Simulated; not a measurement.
Q: Write an input for a full relaxation of cell and atoms of YN with PBEsol (scalar-relativistic), a cutoff of 420 eV (density cutoff 4 times that), a Γ-centred 8×8×6 mesh and Gaussian smearing of 0.05 eV, without spin polarisation. Stop at forces under 0.01 eV/Å and stress under 0.04 GPa, or after 60 steps. Forces, stress and eigenvalues are wanted. The structure:
```
CELL_PARAMETERS angstrom
3.9713718093 0.0000000000 0.0000000000
0.0000000000 3.9713718093 0.0000000000
0.0000000000 0.0000000000 5.0042590517
ATOMIC_POSITIONS crystal
Y 0.5000000000 0.0000000000 0.2368000000
Y 0.0000000000 0.5000000000 0.7632000000
N 0.0000000000 0.0000000000 0.0000000000
N 0.5000000000 0.5000000000 0.0000000000
```

A: 
```yaml
crystal:
  lattice:
    - [3.9713718093, 0.0, 0.0]
    - [0.0, 3.9713718093, 0.0]
    - [0.0, 0.0, 5.0042590517]
  atoms:
    - { symbol: "Y", position: [0.5, 0.0, 0.2368] }
    - { symbol: "Y", position: [0.0, 0.5, 0.7632] }
    - { symbol: "N", position: [0.0, 0.0, 0.0] }
    - { symbol: "N", position: [0.5, 0.5, 0.0] }
basis:
  ecutwfc: 420
  ecutrho_ratio: 4
kpoints:
  mp_grid: { grid: [8, 8, 6] }
hamiltonian:
  xc: pbesol
scf:
  occupations: { method: gaussian, width: 0.05 }
output:
  forces: true
  stress: true
  eigenvalues: true
relax:
  f_tol: 0.01
  max_steps: 60
  cell: { stress_tol: 0.04 }
```

Run as written, it has 32 valence electrons, 1143 plane waves at Γ (in the final cell), 16 symmetry operations and 60 irreducible k-points; it took 96 SCF iterations in all. 

This is a trial structure; measured cells of the compound in the Crystallography Open Database are in space group Fm-3m (rock salt).

The PBEsol cell relaxation behind this (4 atoms in its input) took 39 s of wall time on 4 threads (processor not recorded). The program was a development build.
